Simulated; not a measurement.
Level of theory: DFT PBE, scalar-relativistic, plane waves, PAW. Settings: cutoff 420 eV, Γ-centred meshes spaced at most about 0.3 Å⁻¹, and about 0.25 Å⁻¹ or finer for metals (2π included), Gaussian smearing. No spin polarisation.

Temperature and zero-point effects are left out.

Compare these two cells of Al₃RuN, each relaxed at this level.

A. Space group P4/mmm (No. 123), tetragonal, a = 3.033 Å, c = 6.591 Å. Al on a site of symmetry 4mm is surrounded by 1 N at 1.95 Å, 4 Ru at 2.53 Å, 1 Al at 2.70 Å and 8 Al at 2.90–3.03 Å; around Al on a site of symmetry 4/mmm lie 4 N at 2.14 Å, 12 Al at 2.90–3.03 Å and 2 Ru at 3.30 Å; around Ru lie 8 Al at 2.53 Å and 4 Ru at 3.03 Å; around N lie 2 Al at 1.95 Å and 4 Al at 2.14 Å.

B. Space group Cmcm (No. 63), orthorhombic, a = 2.954 Å, b = 10.027 Å, c = 8.417 Å. Al on a site of symmetry m2m is surrounded by 2 N at 2.17 Å, 2 Ru at 2.55 Å, 10 Al at 2.90–3.05 Å and 1 Ru at 2.93 Å; around Al on a site of symmetry m lie 2 N at 2.04 Å, 3 Ru at 2.59–2.65 Å and 9 Al at 2.73–3.05 Å; Ru is surrounded by 8 Al at 2.55–2.65 Å, 1 Al at 2.93 Å, 2 Ru at 2.95 Å and 2 N at 3.20 Å; N has 4 Al at 2.04 Å, 2 Al at 2.17 Å, 2 N at 2.95 Å and 2 Ru at 3.20 Å.

Question: Which form is favoured at zero pressure, and by what margin per atom?

Answer: A is lower, by 201 meV/atom. A has space group P4/mmm (No. 123), 12.1 Å³/atom and a gap of 0.05 eV on its mesh; B has space group Cmcm (No. 63), 12.5 Å³/atom and no gap. Both come from invented guesses.

Cells relaxed within their symmetry can be saddle points.
